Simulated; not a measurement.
## Al4Ni3Pd and its competing phases

Theory: DFT PBE, scalar-relativistic, plane waves, PAW. Settings: cutoff 420 eV, Γ-centred meshes spaced at most about 0.3 Å⁻¹, and about 0.25 Å⁻¹ or finer for metals (2π included), Gaussian smearing. No spin polarisation.

The zero of energy is the elements' standard structures at the same level; no fitted shifts are applied.

All energies are static (0 K, no zero-point motion). For metals, differences of a few meV/atom aren't resolved.

The competitors are the elements and 15 reference phases of this chemical system (from databases or known types, among them Al21Pd8, Al2Pd, Al3Ni, Al3Ni2, Al3Ni5, Al3Pd2, Al3Pd5, Al4Ni3), relaxed at the same level; other known phases may be missing.

The candidate was reached from: Ni/Pd ordered on a cell of AlPd.

```
Al Ni Pd
1.0
     5.88946    0.00000    0.00000
     0.00000    5.88946    0.00000
     0.00000    0.00000    2.94076
Al Ni Pd
4 3 1
Direct
  0.25940 0.74060 0.00000
  0.25940 0.25940 0.00000
  0.74060 0.74060 0.00000
  0.74060 0.25940 0.00000
  0.50000 0.00000 0.50000
  0.50000 0.50000 0.50000
  0.00000 0.50000 0.50000
  0.00000 0.00000 0.50000
```

The lowest competing mixture at this composition:

```json
{"phase": "AlNi", "space group": "P4/mmm (No. 123)", "source": "Materials Project", "share of atoms": "0.7500", "ΔE_f (eV/atom)": "-0.653"}
{"phase": "AlPd", "space group": "P2_13 (No. 198)", "source": "Materials Project", "share of atoms": "0.2500", "ΔE_f (eV/atom)": "-0.901"}
```

Question: What are the hull's energy here, the candidate's formation energy and its margin?

Answer: The hull lies at -0.715 eV/atom, the weighted sum of the last column. The candidate has -0.689 eV/atom, which is 26 meV/atom above it. The candidate matches no cell in the subsets of the Crystallography Open Database and the Materials Project at hand. That margin is within the range where metastable phases are often made. Whether it is a true minimum wasn't tested by phonons.
